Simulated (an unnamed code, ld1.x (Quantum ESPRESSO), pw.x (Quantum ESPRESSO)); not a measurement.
From atom to crystal: TM potential for Sc

ld1.x (Quantum ESPRESSO) 7.5 input, shortened:

```
&input
   title='Sc', zed=21., rel=1, dft='PBE', iswitch=3,
   config='[Ar] 3d1.5 4s1.5 4p0'
 /
 &inputp
   pseudotype=2, tm=.true., lloc=1,
   nlcc=.true., new_core_ps=.true., rcore=1.60
 /
3
4S  1  0   1.50   0.00  2.90  2.90  0.0
3D  3  2   1.50   0.00  2.25  2.25  0.0
4P  2  1   0.00   0.00  4.20  4.20  0.0
 &test
   configts(1)='3d1.5 4s1.5 4p0'
 /
```

Crystal test: fcc Sc in pw.x 7.5, no spin, 12³ k-points, Fermi–Dirac smearing 0.01 Ry, cutoffs 60/240 Ry. The reference is all-electron LAPW (unnamed code) with the same functional, mesh and smearing; V0 and B0 come from Birch–Murnaghan fits to the pressures at five volumes. Errors are pseudo minus all-electron; Δ is the rms difference of the E(V) curves that follow from these fits, minima aligned, over ±6 % about the mean V0. Mesh and smearing are coarse, so the numbers serve the comparison and aren't converged zero-temperature values; the lattice is a test structure that the element need not adopt.

All-electron: a0 = 4.633 Å (V0 = 24.86 Å³/atom), B0 = 50.8 GPa.

Problem. How far does the potential miss the all-electron equation of state?

Solution. mean pressure error (GPa): +3.31. The pressure does not cross zero within the volumes sampled, so no fit is given. The largest radius (4.20 bohr) exceeds half the bond length (3.10 bohr), so the spheres overlap, which is one possible source of error among others. This is a poor potential for the solid. Atomic configuration tests: 1 of 7 tests not solved or not reliable. The logarithmic derivative shows an extra or strongly shifted pseudo pole above the reference energy (s near 0.40 Ry).

| V (Å³/atom) | P all-electron (GPa) | P pseudo (GPa) |
| --- | --- | --- |
| 23.612 | 2.83 | 6.95 |
| 24.234 | 1.35 | 5.01 |
| 24.855 | 0.01 | 3.28 |
| 25.476 | -1.19 | 1.73 |
| 26.098 | -2.28 | 0.34 |

Problem. At the middle volume, how do free energy and pressure move when the wave cutoff is lowered (ecutrho kept at four times it)?

Solution.

```csv
cutoff (Ry),shift of F (meV/atom),shift of P (GPa)
27,+1246.9,-23.94
36,+160.2,-6.06
48,+2.6,-0.24
```

The run at the middle volume (72 k-points, 9 iterations) took about 6.7 s on one core of a shared host (Neoverse-V1, 32 threads, 247 GiB, load 14).
